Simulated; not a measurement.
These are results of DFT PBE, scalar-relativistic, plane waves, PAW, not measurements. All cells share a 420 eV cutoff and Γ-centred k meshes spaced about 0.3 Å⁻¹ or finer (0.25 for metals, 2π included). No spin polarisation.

Temperature and zero-point effects are left out.

Two forms of Tl₄Te were relaxed alike.

A. Space group P-6m2 (No. 187), hexagonal, a = 4.189 Å, c = 12.199 Å. Tl on its first site is surrounded by 3 Te at 3.17 Å and 3 Tl at 3.47 Å; Tl on its second site is surrounded by 1 Tl at 3.14 Å and 3 Tl at 3.47 Å; Te is surrounded by 6 Tl at 3.17 Å.

B. Space group R3m (No. 160), trigonal, a = 6.419 Å, c = 17.311 Å. Tl on a site of symmetry m is surrounded by 4 Tl at 3.20–3.22 Å, 2 Te at 3.40–3.46 Å, 1 Tl at 3.81 Å and 2 Tl at 4.04 Å; around Tl on a site of symmetry 3m lie 3 Te at 3.73 Å and 9 Tl at 3.81–4.04 Å; around Te lie 6 Tl at 3.40–3.46 Å and 3 Tl at 3.73 Å.

Question: Which is lower in energy, and by how much?

Answer: A is lower, by 11 meV/atom. A has space group P-6m2 (No. 187), 37.1 Å³/atom and no gap on its mesh; B has space group R3m (No. 160), 41.2 Å³/atom and no gap. Counting Tl atoms around Te (those within 1.25 times the shortest such distance or 1.15 times the sum of covalent radii; the shortest distance is added where it is long for a bond), A has Te 6 and B has Te 9 from 3.4 Å. The denser one is the lower, and pressure would at first widen the difference. Both come from trial cells of a structure search, whose lowest cell (R-3m, 34.3 Å³/atom) lies 124 meV/atom below the lower of the two.

For metals, differences of a few meV/atom aren't resolved. These runs have no spin–orbit coupling, which can matter for Te and Tl. Cells relaxed within their symmetry can be saddle points. Some structure types and database cells were kept out of the candidates from the start, so a known form may be missing.

Time and hardware: 3 of the runs behind this (PBE cell relaxation; inputs of 5 atoms) took 2.2 to 5 min of wall time each, on one thread of Arm Neoverse V1. Launch command: `dft run input.yaml --threads 1 --pin off --max-ram 2560MiB --backend cpu --events-out ev --progress --plain --runs-dir out`. The hosts were shared, so the times are rough. The program was a development build.
